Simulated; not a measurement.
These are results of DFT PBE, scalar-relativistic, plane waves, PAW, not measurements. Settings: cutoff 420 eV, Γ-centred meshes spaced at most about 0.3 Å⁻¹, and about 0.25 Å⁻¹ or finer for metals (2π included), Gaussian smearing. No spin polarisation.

All energies are static (0 K, no zero-point motion).

Compare these two cells of MgNi2S3, each relaxed at this level.

A.

Space group P6_3/mmc (No. 194). a = 3.537 Å, b = 3.537 Å, c = 16.455 Å, α = 90.00°, β = 90.00°, γ = 120.00°
```json
{"atom": "Mg", "site": "2a", "symmetry": "-3m.", "x": "0.0000", "y": "0.0000", "z": "0.0000"}
{"atom": "Ni", "site": "4e", "symmetry": "3m.", "x": "0.0000", "y": "0.0000", "z": "0.6718"}
{"atom": "S", "site": "2d", "symmetry": "-6m2", "x": "0.3333", "y": "0.6667", "z": "0.7500"}
{"atom": "S", "site": "4f", "symmetry": "3m.", "x": "0.3333", "y": "0.6667", "z": "0.0970"}
```

B.

Space group I4/mmm (No. 139). a = 3.483 Å, b = 3.483 Å, c = 14.576 Å, α = 90.00°, β = 90.00°, γ = 90.00°
```tsv
atom	site	symmetry	x	y	z
Mg	2a	4/mmm	0.0000	0.0000	0.0000
Ni	4e	4mm	0.5000	0.5000	0.1675
S	4e	4mm	0.0000	0.0000	0.1773
S	2b	4/mmm	0.5000	0.5000	0.0000
```

Task: Which is lower in energy, and by how much?

Result: A is lower, by 16 meV/atom. A has Mg and Ni ordered on nickel arsenide sites, space group P6_3/mmc (No. 194), 14.9 Å³/atom and no gap on its mesh; B has Mg and Ni ordered on rock salt sites, space group I4/mmm (No. 139), 14.7 Å³/atom and no gap. In A, Mg is surrounded by 6 S at 2.59 Å and 2 Ni at 2.83 Å; Ni has 6 S at 2.38–2.41 Å, 1 Ni at 2.58 Å and 1 Mg at 2.83 Å; S on a site of symmetry -6m2 has 6 Ni at 2.41 Å; 1 more site not described. In B, Mg is surrounded by 6 S at 2.46–2.58 Å; around Ni lie 1 S at 2.26 Å and 5 S at 2.44–2.47 Å; S on a site of symmetry 4mm has 1 Ni at 2.26 Å, 4 Ni at 2.47 Å and 1 Mg at 2.58 Å; 1 more site not described. Both come from invented guesses. The lowest form computed is the arrangement of A with opposed moments near 0.9 μB (P6_3/mmc), 29 meV/atom below it.

The k mesh leaves some 4 meV/atom of noise in the energy of each metallic cell. No Hubbard U is applied to the 3d shell of Ni. Cells relaxed within their symmetry can be saddle points. Some types were kept out of the candidates beforehand, so the set may lack a known form.
